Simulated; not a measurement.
Theory: DFT PBE, scalar-relativistic, plane waves, PAW. All cells share a 420 eV cutoff and Γ-centred k meshes spaced about 0.3 Å⁻¹ or finer (0.25 for metals, 2π included). No spin polarisation.

Structures of NaAg₂, relaxed with PBE:

A. Space group P4/mmm (No. 123), tetragonal, a = 3.078 Å, c = 13.002 Å. Na has 4 Na at 3.08 Å and 8 Ag at 3.17 Å; Ag on a site of symmetry 4mm is surrounded by 4 Ag at 2.89 Å, 4 Ag at 3.08 Å and 4 Na at 3.17 Å; Ag on a site of symmetry 4/mmm is surrounded by 4 Ag at 3.08 Å and 8 Na at 3.17 Å; Ag on a second site of symmetry 4/mmm is surrounded by 8 Ag at 2.89 Å and 4 Ag at 3.08 Å.

B. Space group P-3m1 (No. 164), trigonal, a = 4.905 Å, c = 2.883 Å. Around Na lie 2 Na at 2.88 Å, 6 Ag at 3.02 Å and 6 Ag at 3.37 Å; Ag is surrounded by 5 Ag at 2.88–2.93 Å, 3 Na at 3.02 Å, 3 Na at 3.37 Å and 3 Ag at 3.54 Å.

C. Space group Fd-3m (No. 227), cubic, a = 8.021 Å. Na is surrounded by 12 Ag at 3.33 Å and 4 Na at 3.47 Å; Ag is surrounded by 6 Ag at 2.84 Å and 6 Na at 3.33 Å.

With PBE the energies per atom relative to A are: B −21 meV, C −121 meV.

Problem. What do the differences become with r2SCAN (500 eV) at these PBE geometries?

Solution. The order stays C < B < A.

```json
{"cell": "A", "group": "P4/mmm", "coarse PBE screen (meV/atom, to 10)": "0", "PBE, fine mesh (meV/atom)": "0", "r2SCAN at the PBE cell (meV/atom)": "0", "r2SCAN pressure (GPa)": "-1.8", "gap PBE (eV)": "0.00", "gap r2SCAN (eV)": "0.00"}
{"cell": "B", "group": "P-3m1", "coarse PBE screen (meV/atom, to 10)": "-20", "PBE, fine mesh (meV/atom)": "-21", "r2SCAN at the PBE cell (meV/atom)": "-24", "r2SCAN pressure (GPa)": "-2.0", "gap PBE (eV)": "0.00", "gap r2SCAN (eV)": "0.00"}
{"cell": "C", "group": "Fd-3m", "coarse PBE screen (meV/atom, to 10)": "-90", "PBE, fine mesh (meV/atom)": "-121", "r2SCAN at the PBE cell (meV/atom)": "-126", "r2SCAN pressure (GPa)": "-1.9", "gap PBE (eV)": "0.00", "gap r2SCAN (eV)": "0.00"}
```

Energies count from A, gaps are read on the mesh, and pressure is positive in compression.

The k mesh leaves some 4 meV/atom of noise in the energy of each metallic cell. Cells relaxed within their symmetry can be saddle points.

Wall time of the runs, where recorded: r2SCAN single point (3 runs, 3 to 6 atoms), 46 to 98 s each on one thread; PBE cell relaxation (3 runs, 3 to 6 atoms), 56 s to 3.4 min each on one thread; PBE phonon run, 16 min on 3 threads. They ran on Arm Neoverse N1. Launch command of the longest: `dft run input.yaml --threads 3 --pin off --max-ram 7680MiB --backend cpu --events-out ev --progress --plain --runs-dir out`. Each time covers all that its run computed. The hosts were shared, and the program was a development build.
